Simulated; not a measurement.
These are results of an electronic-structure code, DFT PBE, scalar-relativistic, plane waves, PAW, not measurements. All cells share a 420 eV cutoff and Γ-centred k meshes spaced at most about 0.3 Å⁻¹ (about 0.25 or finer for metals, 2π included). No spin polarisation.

Temperature and zero-point effects are left out.

Two relaxed structures of GaSb2:

A.

```
Ga Sb
1.0
    -1.86628    1.86628    5.57961
     1.86628   -1.86628    5.57961
     1.86628    1.86628   -5.57961
Ga Sb
1 2
Direct
  0.00000 0.00000 0.00000
  0.36835 0.36835 0.00000
  0.63165 0.63165 0.00000
```

B.

```
Ga Sb
1.0
     5.39062    0.00000    0.00000
    -2.69531    4.66842    0.00000
     0.00000    0.00000    3.15119
Ga Sb
1 2
Direct
  0.00000 0.00000 0.00000
  0.33333 0.66667 0.50000
  0.66667 0.33333 0.50000
```

Question: Which is lower in energy, and by how much?

Answer: B is lower, by 16 meV/atom. A has space group I4/mmm (No. 139), 25.9 Å³/atom and no gap on its mesh; B has space group P6/mmm (No. 191), 26.4 Å³/atom and no gap. Counting Sb atoms around Ga (those within 1.25 times the shortest such distance or 1.15 times the sum of covalent radii; the shortest distance is added where it is long for a bond), A has Ga 8 and B has Ga 12 from 3.5 Å. A holds Sb–Sb pairs (shortest 2.94 Å); in B the shortest Sb–Sb distance is 3.11 Å, near bonding range too. Even the lower one lies +0.13 eV/atom against the reference forms of the elements (uncorrected), so neither is stable at this level. In A, around Ga lie 8 Sb at 3.02 Å; Sb is surrounded by 1 Sb at 2.94 Å and 4 Ga at 3.02 Å. In B, Ga is surrounded by 2 Ga at 3.15 Å and 12 Sb at 3.49 Å; around Sb lie 5 Sb at 3.11–3.15 Å and 6 Ga at 3.49 Å. Both come from invented guesses. The lowest form computed isn't among them: it has space group P-3m1 (No. 164), 26.3 Å³/atom and lies 83 meV/atom below the best shown.

For metals, differences of a few meV/atom aren't resolved. No dispersion correction is applied, so the spacing and binding between layers, chains or molecules are poorly described (I4/mmm), and this can change margins and order among such cells. These runs have no spin–orbit coupling, which can matter for Sb. Cells relaxed within their symmetry can be saddle points. Some types were kept out of the candidates beforehand, so the set may lack a known form.
